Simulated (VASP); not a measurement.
Crystal: AlGaP2.

```
CELL_PARAMETERS angstrom
1.93255 1.11576 6.45775
-1.93255 1.11576 6.45775
0.00000 -2.23151 6.45775
ATOMIC_POSITIONS crystal
Al 0.99971 0.99971 0.99971
Ga 0.49944 0.49944 0.49944
P 0.37542 0.37542 0.37542
P 0.87543 0.87543 0.87543
```

The cell was built by a generator and needn't be a form met in nature.

The cell isn't the ideal one: uniaxial_z strain +2.3%.

Base run:

```yaml
Program: VASP 6.6.1
Functional: PBE
Potentials_or_basis: VASP PAW PBE potentials, release 64 (Al, Ga_d, P)
Cutoff: 520 eV
k_mesh: 8 × 8 × 8
Occupations: fermi-dirac, width 0.02 eV
Spin: no spin polarisation
```

Its results: band gap on the k mesh 1.48 eV, indirect (least direct gap 1.78 eV); pressure -0.1 GPa; largest force 0.078 eV/Å.

Question: The run is repeated on the same cell with these changes: functional from PBE to r2SCAN; occupations from fermi-dirac, width 0.02 eV to gaussian, width 0.01 eV. What comes out?

Answer: Band gap on the k mesh 1.78 eV, indirect (least direct gap 2.23 eV); pressure -2.1 GPa; largest force 0.023 eV/Å.

Caveats: the PAW data sets were made with another functional, which shifts forces and pressure a little (some runs).

A k mesh can miss the band edges.

Wall time of the runs with 4 atoms in the input: PBE single point, 3.4 min; r2SCAN single point, 15 min. They ran on one MPI rank of Intel Xeon Platinum 8488C (Sapphire Rapids). Launch command: `mpirun -np 1 vasp_std > vasp.out`. Each time covers all that its run computed. The hosts were shared with other jobs, which can slow a run.
